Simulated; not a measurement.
## In2GaAs3: vibrational free energy, entropy and heat capacity

Level of theory: DFT PBE, scalar-relativistic, plane waves, PAW. Settings: 420 eV plane-wave cutoff, Γ-centred 12×12×4 mesh, Fermi-Dirac smearing of 0.15 eV. No spin polarisation. Phonons by linear response, acoustic sum rule imposed.

The cell, relaxed at this level:
```cif
data_structure
_symmetry_space_group_name_H-M 'P3m1'
_symmetry_Int_Tables_number 156
_cell_length_a 4.2741
_cell_length_b 4.2741
_cell_length_c 10.4911
_cell_angle_alpha 90.000
_cell_angle_beta 90.000
_cell_angle_gamma 120.000
_cell_volume 165.98
loop_
_atom_site_label
_atom_site_type_symbol
_atom_site_symmetry_multiplicity
_atom_site_Wyckoff_symbol
_atom_site_fract_x
_atom_site_fract_y
_atom_site_fract_z
_atom_site_occupancy
In1 In 1 b 0.33333 0.66667 0.00536 1
In2 In 1 c 0.66667 0.33333 0.66012 1
Ga1 Ga 1 a 0.00000 0.00000 0.33301 1
As1 As 1 b 0.33333 0.66667 0.75114 1
As2 As 1 c 0.66667 0.33333 0.40466 1
As3 As 1 a 0.00000 0.00000 0.09572 1
```

The cell was found from a structure generator's guess, not taken from experiment. In a metal, frequencies and elastic constants depend on the k mesh and the smearing, soft modes and shear constants most. The q mesh is coarse, so values between its points are rough.

Force constants from linear response on a 2×2×1 q mesh, interpolated to a fine mesh.

Phonon density of states, in bins of 5 cm⁻¹:
bin centre (cm⁻¹), share of modes (%) and a bar:
```
     -7.5        0.0
     -2.5        0.0
      2.5        0.0
      7.5        0.1
     12.5        0.2
     17.5        0.3 #
     22.5        0.7 ##
     27.5        1.1 ###
     32.5        1.9 #####
     37.5        2.6 #######
     42.5        3.5 #########
     47.5        3.9 ##########
     52.5        2.8 #######
     57.5        2.7 #######
     62.5        3.0 ########
     67.5        2.0 #####
     72.5        2.1 ######
     77.5        2.7 #######
     82.5        1.7 ####
     87.5        1.6 ####
     92.5        1.1 ###
     97.5        0.6 ##
    102.5        0.6 ##
    107.5        0.7 ##
    112.5        0.6 ##
    117.5        0.7 ##
    122.5        0.8 ##
    127.5        1.0 ###
    132.5        1.4 ####
    137.5        1.4 ####
    142.5        1.0 ###
    147.5        1.9 #####
    152.5        1.3 ###
    157.5        2.0 #####
    162.5        1.2 ###
    167.5        0.5 #
    172.5        0.6 ##
    177.5        2.2 ######
    182.5        1.2 ###
    187.5        1.9 #####
    192.5        3.9 ##########
    197.5        6.1 ################
    202.5        4.0 ###########
    207.5        8.3 ######################
    212.5       11.6 ##############################
    217.5        4.7 ############
    222.5        0.0
    227.5        3.9 ##########
    232.5        1.7 ####
```

Problem. What is the zero-point energy per atom?

Solution. 26.8 meV.

Problem. How large are the vibrational entropy and heat capacity at 300 K?

Solution. S = 4.69 k_B and C_V = 2.86 k_B per atom, 95 % of the Dulong–Petit value.

Problem. Tabulate them against temperature.

Solution.
```csv
T (K),F_vib (meV/atom),S (k_B/atom),C_V (k_B/atom)
100,19.8,1.88,2.06
200,-4.2,3.56,2.70
300,-40.0,4.69,2.86
400,-84.2,5.52,2.92
500,-134.7,6.18,2.95
600,-190.3,6.72,2.96
700,-250.2,7.17,2.97
800,-313.8,7.57,2.98
900,-380.6,7.92,2.98
1000,-450.3,8.24,2.99
```

Run time: the PBE phonon run behind this took 24 min of wall time on 4 threads of Arm Neoverse V1, with a peak memory of 3.8 GiB. Command: `dft run input.yaml --threads 4 --pin off --max-ram 8192MiB --backend cpu --events-out ev --progress --plain --runs-dir out`. The host was shared, so the time is rough. The program was a development build.
